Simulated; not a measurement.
All numbers below come from DFT PBE, scalar-relativistic, plane waves, PAW. All cells share a 420 eV cutoff and Γ-centred k meshes spaced at most about 0.3 Å⁻¹ (2π included). No spin polarisation.

Temperature and zero-point effects are left out.

Question: Order these relaxed structures of ScGa2N3 by energy, lowest first, with the energy over the lowest of them.
A.

```
Sc Ga N
1.0
    -1.65011    1.65011    6.99614
     1.65011   -1.65011    6.99614
     1.65011    1.65011   -6.99614
Sc Ga N
1 2 3
Direct
  0.50000 0.50000 0.00000
  0.82940 0.82940 0.00000
  0.17060 0.17060 0.00000
  0.40928 0.90928 0.50000
  0.09072 0.59072 0.50000
  0.75000 0.25000 0.50000
```

B.

```
Sc Ga N
1.0
     3.09835    0.00000    0.00000
    -1.54917    2.68325    0.00000
     0.00000    0.00000    7.45315
Sc Ga N
1 2 3
Direct
  0.00000 0.00000 0.00000
  0.33333 0.66667 0.66502
  0.66667 0.33333 0.33498
  0.66667 0.33333 0.82586
  0.00000 0.00000 0.50000
  0.33333 0.66667 0.17414
```

Answer: A (0 meV/atom), B (178 meV/atom). Forms: A I-4m2; B P-3m1. Counting N atoms around Ga and Sc (those within 1.25 times the shortest such distance or 1.15 times the sum of covalent radii, 1.27 where that leaves under three): A has Sc 4, Ga 4; B has Sc 6, Ga 6. Both come from invented guesses. Shaken at random and relaxed again, A came back. Shaken at random and relaxed again, B came back.

Cells without such a test can be saddle points. Some structure types and database cells were kept out of the candidates from the start, so a known form may be missing.
